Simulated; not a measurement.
# Structure search for TbO

These are results of DFT PBE, scalar-relativistic, plane waves, PAW, and for the lanthanide a 4f-in-core norm-conserving potential, in the program, not measurements. Settings: cutoff 690 eV, Γ-centred meshes spaced at most about 0.3 Å⁻¹, and about 0.25 Å⁻¹ or finer for metals (2π included), Gaussian smearing. No spin polarisation.

The zero of energy is the elements' standard structures at the same level (O₂ as a molecule); no fitted shifts are applied.

These are static total energies at zero pressure. Larger cells and other orderings weren't all tried, so the list isn't exhaustive. In Fm-3m, P-6m2, Pm-3m an odd number of valence electrons (the lanthanide is held trivalent, its 4f shell in the core) allows no gap without spin; another valence of the lanthanide, a larger cell or a magnetic state could open one.

Invented guesses were relaxed alike, and ends that match in structure were merged. ΔE counts from the first row. Coordination counts O atoms around Tb (those within 1.25 times the shortest such distance or 1.15 times the sum of covalent radii, 1.27 where that leaves under three). The ends were matched against large subsets of the Crystallography Open Database and the Materials Project, so a missing match doesn't prove that a structure is unreported.

```csv
#,reached from,type and space group,atoms,Å³/atom,coordination,ΔE (meV/atom),gap on mesh (eV),in databases
1,MgSe type (Fm-3m),"rock salt, Fm-3m (No. 225)",2,14.2,Tb 6,0,0.00,no match
2,YbSi type (Cmcm),Cmcm (No. 63),4,17.7,Tb 5,29,0.00,no match
3,TbSm type (P-6m2),"tungsten carbide, P-6m2 (No. 187)",2,14.6,Tb 6,263,0.00,no match
4,random cell,"caesium chloride, Pm-3m (No. 221)",2,13.2,Tb 8,612,0.00,no match
```

The lowest: Space group Fm-3m (No. 225), cubic, a = 4.844 Å. Tb has 6 O at 2.42 Å; O is surrounded by 6 Tb at 2.42 Å. Its energy over the elements is −2.76 eV/atom. A negative formation energy is needed for stability but isn't enough: competing phases decide. An observed structure of this formula, if there is one, may be missing.

```cif
data_structure
_symmetry_space_group_name_H-M 'Fm-3m'
_symmetry_Int_Tables_number 225
_cell_length_a 4.8439
_cell_length_b 4.8439
_cell_length_c 4.8439
_cell_angle_alpha 90.000
_cell_angle_beta 90.000
_cell_angle_gamma 90.000
_cell_volume 113.65
loop_
_atom_site_label
_atom_site_type_symbol
_atom_site_symmetry_multiplicity
_atom_site_Wyckoff_symbol
_atom_site_fract_x
_atom_site_fract_y
_atom_site_fract_z
_atom_site_occupancy
Tb1 Tb 4 a 0.00000 0.00000 0.00000 1
O1 O 4 b 0.50000 0.00000 0.00000 1
```

The second: Space group Cmcm (No. 63), orthorhombic, a = 3.271 Å, b = 13.295 Å, c = 3.258 Å. Tb has 5 O at 2.35–2.36 Å; around O lie 5 Tb at 2.35–2.36 Å. Counting O atoms around Tb, the first has Tb 6 and the second has Tb 5. Cells relaxed within their symmetry can be saddle points.

```cif
data_structure
_symmetry_space_group_name_H-M 'P 1'
_symmetry_Int_Tables_number 1
_cell_length_a 6.8459
_cell_length_b 6.8459
_cell_length_c 3.2584
_cell_angle_alpha 90.000
_cell_angle_beta 90.000
_cell_angle_gamma 152.355
_cell_volume 70.85
loop_
_atom_site_label
_atom_site_type_symbol
_atom_site_fract_x
_atom_site_fract_y
_atom_site_fract_z
_atom_site_occupancy
Tb1 Tb 0.14258 0.85742 0.25000 1
Tb2 Tb 0.85742 0.14258 0.75000 1
O1 O 0.31899 0.68101 0.25000 1
O2 O 0.68101 0.31899 0.75000 1
```

Some structure types and database cells were kept out of the candidates from the start, so a known form may be missing.

The lanthanide is trivalent by construction, without f bands, f moments or other valences. The reference runs of the other elements, and any phases without the lanthanide, used 420 eV, which shifts energies against them by under 10 meV/atom. The lanthanide's reference is the lowest of its hcp, dhcp and fcc cells.
